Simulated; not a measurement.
Si2Ge, ordered on the diamond lattice (P-3m1) with 6 atoms a cell, relaxed with r2SCAN, was run in a PAW code under altered settings. All numbers are computed, without spin polarisation but where a row says otherwise.

```xyz
6
Lattice="3.8995 0.0000 0.0000 -1.9497 3.3771 0.0000 0.0000 0.0000 9.5539" Properties=species:S:1:pos:R:3 pbc="T T T"
Si    0.0000    2.2514    6.7210
Si    0.0000    0.0000    3.5959
Ge    1.9497    1.1257    0.4340
Si    0.0000    0.0000    5.9580
Si    1.9497    1.1257    2.8329
Ge    0.0000    2.2514    9.1199
```

The base run's other keys:
```yaml
kpoints:
  mp_grid: { grid: [6, 6, 2] }
hamiltonian:
  xc: pbe
scf:
  occupations: { method: fixed }
  n_extra_bands: 5
```

It takes 6 iterations with 2515 plane waves at 420 eV and 14 k points, and leaves a mean stress of +1.94 GPa. The gap over this mesh is 0.520 eV. It ran on 4 threads of Arm Neoverse N1, on a shared host.

Outcomes, with energy and stress as changes against the base:
```
                                               setting            outcome  ΔF (meV/atom)  Δ mean stress (GPa)  gap on the mesh (eV)  iterations  wall time
                                    scf.mixing.ndim: 1          converged            0.0                 0.00                 0.520          17      2.7 s
                      scf.mixing.preconditioner: resta          converged            0.0                 0.00                 0.520           6      1.9 s
                 scf.convergence.dr2_threshold: 0.0001  converged, warned            0.0                  0.0                 0.520           6      1.9 s
                                    basis.ecutwfc: 300  converged, warned            +56                 0.00                 0.521           6      1.3 s
                                  scf.n_extra_bands: 0          converged            0.0                 0.00                 0.520           6      1.7 s
                                    basis.ecutwfc: 500          converged           -0.4                 0.00                 0.520           6      2.4 s
hamiltonian.pseudopotentials: nc (cutoff then 1061 eV)          converged              –                +0.01                 0.519           8      5.6 s
                       scf.mixing.preconditioner: none          converged            0.0                 0.00                 0.520           7        2 s
                                   hamiltonian.xc: lda          converged              –                -4.05                 0.436           7      1.8 s
                          scf.occupations: tetrahedron  converged, warned            0.0                    –                 0.520           6      1.8 s
                      scf.occupations: fermi_dirac 0.2          converged           -3.3                -0.05                 0.550           7      1.7 s
```
A dash marks a value that wasn't obtained or can't be compared. Stress is positive in compression. The base took 1.8 s.

- scf.convergence.dr2_threshold: 0.0001. It converges in 6 iterations, as the base does. Even so loose a threshold leaves the results unchanged here, which can't be counted on. Warned: force scf threshold loose, stress scf threshold loose.
- basis.ecutwfc: 300. 1515 plane waves in place of 2515. The free energy moves by +56 meV an atom, the mean stress by 0.00 GPa and the gap on the mesh by +0.001 eV (to 0.521). The basis is too small: these are errors of the cutoff. Warned: cutoff below recommended.
- hamiltonian.xc: lda. The mean stress moves by -4.05 GPa and the gap on the mesh by -0.083 eV (to 0.436). It's another functional on the same cell, so totals aren't comparable.
- scf.occupations: tetrahedron. Energy, stress and gap stay within 1 meV an atom, 0.1 GPa and 0.005 eV of the base. Warned: band table not solved further, tetrahedron derivatives may miss energy slope.
- scf.occupations: fermi_dirac 0.2. The free energy moves by -3.3 meV an atom, the mean stress by -0.05 GPa and the gap on the mesh by +0.031 eV (to 0.550). The term −TS is -11.0 meV an atom. A width of 0.2 eV moves electrons across a gap of 0.52 eV: this is no longer the ground state.

Within 1 meV an atom, 0.1 GPa and 0.005 eV of the base stay: scf.mixing.ndim: 1; scf.mixing.preconditioner: resta; scf.convergence.dr2_threshold: 0.0001; scf.n_extra_bands: 0; basis.ecutwfc: 500; scf.mixing.preconditioner: none; scf.occupations: tetrahedron.

Spin-orbit coupling is left out.
